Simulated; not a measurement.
Structure optimisation: nickel, bcc

Theory: DFT, LDA (PW92), plane waves (420 eV) with PAW, scalar-relativistic. The PAW files were generated under PBE, with cores re-solved for the functional.

k-point mesh 16×16×16, Fermi-Dirac smearing 0.05 eV, starting moments 0.80 μB. Cell and atoms relax.

Starting structure:

```yaml
crystal:
  lattice:
    - [-1.3984527048, 1.3984527048, 1.3984527048]
    - [1.3984527048, -1.3984527048, 1.3984527048]
    - [1.3984527048, 1.3984527048, -1.3984527048]
  atoms:
    - { symbol: Ni, position: [0.0, 0.0, 0.0], spin: 0.8 }
hamiltonian:
  xc: lda
  pseudopotentials:
    kind: paw
    paw:
      Ni: "pseudopotentials/Ni.paw"
basis:
  ecutwfc: 420
  fft_grid_basis: typed
kpoints:
  mp_grid: { grid: [16, 16, 16], shift: [0, 0, 0] }
magnetization:
  spin_polarized: true
scf:
  occupations: { method: fermi_dirac, width: 0.05 }
relax:
  max_steps: 60
  f_tol: 0.01
  cell: {}
```

What cell does the relaxation end in?

Im-3m (spin ignored) with a = 2.723 Å; 10.09 Å³ per atom against 10.94 at the start (-7.7 %).

How much energy does the relaxation gain?

46.1 meV per atom.

Path of the relaxation (the plane waves are chosen anew near the end, which can shift the energy a little):

```tsv
step	E − E(final) (meV/atom)	V (Å³/atom)	P (GPa)	max force (eV/Å)
0	46.13	10.940	-16.20	0.000
1	10.83	10.492	-8.56	0.000
2	-0.26	10.032	1.43	0.000
3	-0.48	10.096	-0.09	0.000
4	-0.48	10.092	0.00	0.000
5	0.00	10.092	-0.01	0.000
```

Which magnetic state does it end in?

ferromagnetic, net 0.44 μB per atom; moments 0.46 μB.

Timing: the run behind this needed 6.5 s on 2 threads of AMD EPYC 9R45 (Zen 5). The host was shared with other jobs. The program was a development build.
